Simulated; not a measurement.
**Bi2Rh single point**

input.yaml

```yaml
crystal:
  lattice:
    - [-3.32285387, 3.32285387, 2.90314155]
    - [3.32285387, -3.32285387, 2.90314155]
    - [3.32285387, 3.32285387, -2.90314155]
  atoms:
    - { symbol: Rh, position: [0.25, 0.25, 0.0] }
    - { symbol: Rh, position: [0.75, 0.75, 0.0] }
    - { symbol: Bi, position: [0.666, 0.166, 0.832] }
    - { symbol: Bi, position: [0.166, 0.334, 0.5] }
    - { symbol: Bi, position: [0.334, 0.834, 0.168] }
    - { symbol: Bi, position: [0.834, 0.666, 0.5] }
  symmetry: { tolerance: 0.0003 }
kpoints:
  mp_grid: { grid: [8, 8, 8], shift: [0, 0, 0] }
  band_path:
    path:
      - [0.0, 0.0, 0.0]
      - [0.0, 0.0, 0.5]
      - [-0.5, 0.5, 0.5]
      - [0.0, 0.0, 0.0]
      - [0.44083321, 0.44083321, -0.44083321]
      - [-0.44083321, 0.55916679, 0.44083321]
      - [-0.5, 0.5, 0.5]
      - [0.0, 0.0, 0.5]
      - [0.25, 0.25, 0.25]
      - [0.0, 0.5, 0.0]
      - [0.0, 0.0, 0.0]
    npoints: 6
magnetization:
  spin_polarized: false
scf:
  occupations: { method: fermi_dirac }
  lower_state_search: "off"
  max_iter: 200
hamiltonian:
  pseudopotentials: { kind: paw }
  xc: pbe
basis:
  ecutwfc: 420
  fft_grid_basis: typed
output:
  forces: true
  stress: true
  eigenvalues: true
  bader: true
  populations: true
  elf: true
  write_potential: true
  volumetric_format: npy
  dos:
    e_range: [-12, 8]
    de: 0.05
    projected: { site_lists: { Bi: [Bi], Rh: [Rh] } }
checkpoint:
  read: saved_state
```

The saved state is an earlier solution for the same cell, perhaps on another mesh. 

Excerpt of what it printed:

```
Pseudopotentials: kind: paw
Pseudopotential: Rh, paw, valence charge 17, recommended cutoff 420 eV (normal), Rh.paw
Pseudopotential: Bi, paw, valence charge 15, recommended cutoff 420 eV (normal), Bi.paw
Functional definition: PBE
  exchange = pbe_x(kappa = kappa, mu = beta*pi^2/3)
  correlation = pbe_c(beta = beta)
Crystal: 6 atoms, lattice volume = 128.218 Å³
Basis set: ecut = 420 eV, 2513 PW (Γ), exchange–correlation on 80×80×80 points (8 copies of the dense FFT grid, shifted against one another)
Bands: 57, of which v1, the nominal top of the filled ones, is band 47 counted from 1 (46 counted from 0)
Symmetry: 16 space group operations
Space group: I4/mcm (ITA 140), of the structure as read, at distance tolerance 1.5e-3 Å
k-points: 59 of 512
Initial density: read from a saved state, or passed on in memory by an earlier SCF of this step, an earlier step, the calling program or the single point that the run made first
Functional: x = pbe(κ = 0.804, μ = 0.2195), c = pbe(β = 0.0667)
SCF iter   1: F=—  Δρ=1.97e-3  dr2=1.88e-3
SCF iter   2: F=—  Δρ=9.47e-4  dr2=5.55e-4
SCF iter   3: F=—  Δρ=1.41e-4  dr2=4.57e-5
SCF iter   4: F=—  Δρ=5.12e-5  dr2=2.45e-6
SCF iter   5: F=—  Δρ=1.23e-5  dr2=2.21e-7
SCF iter   6: F=-62392.0843 eV  Δρ=3.18e-6  dr2=1.70e-8
Free energy (F): -62392.0843 eV
Harris-Foulkes:  -62392.0843 eV  (|F-HF|=7.68e-9)
Internal energy: -62391.9705 eV  (E = F + TS)
E sigma→0 (E₀):  -62392.0274 eV
Entropy (-TS):   -0.1139 eV (-18.977 meV/atom)
Fermi energy:    16.9787 eV
--- Per-component energies (eV) ---
  E_band       = -371.1960
  E_kinetic    = 2376.8271
  E_local      = -9164.6059  (includes V_loc(G=0)·N_el)
  E_nonlocal   = 2959.4202
  E_hartree    = 3147.9714
  E_xc         = -1055.8118
  E_vxc        = -1143.6475  (∫ρ·V_xc dr)
  E_paw        = -49832.6050  (= ΣΔE_a)
  E_vpaw       = -1695.1253  (= ΣTr[D̂ρ^β])
  E_aug_tail   = 0.0000  (compensation charges beyond the density's cutoff)
  E_ewald      = -10823.1666
  E_smearing   = -0.1139  (= −TS)
--- Forces (eV/Å), atoms counted from 1 ---
  atom   1  Rh     0.0000     0.0000     0.0000
  atom   2  Rh     0.0000     0.0000     0.0000
  atom   3  Bi    -0.0526    -0.0526     0.0000
  atom   4  Bi     0.0526    -0.0526     0.0000
  atom   5  Bi     0.0526     0.0526     0.0000
  atom   6  Bi    -0.0526     0.0526     0.0000
--- Stress (GPa, compression-positive) ---
       12.3083       0.0000       0.0000
        0.0000      12.3083       0.0000
        0.0000       0.0000      12.8043
  P = ⅓ Tr σ = 12.4736 GPa (124.736 kbar)
--- Löwdin populations: 6 sites ---
  site symbol       q [e]
     0     Rh     17.0460
     1     Rh     17.0460
     2     Bi     14.8820
     3     Bi     14.8820
     4     Bi     14.8820
     5     Bi     14.8820
  spilling = 0.0040 (of n_electrons = 94.0000)
--- Bader charges: 6 sites ---
  site symbol  charge [e]  shift [e]
     0     Rh     -0.5824     0.0000
     1     Rh     -0.5822     0.0000
     2     Bi      0.2912     0.0000
     3     Bi      0.2911     0.0000
     4     Bi      0.2912     0.0000
     5     Bi      0.2911     0.0000
```

Origin: a known structure type with other elements, at an estimated volume, so it need not be a known compound.

The run behind this (6 atoms in its input) took 85 s of wall time on one thread (processor not recorded). The program was a development build.
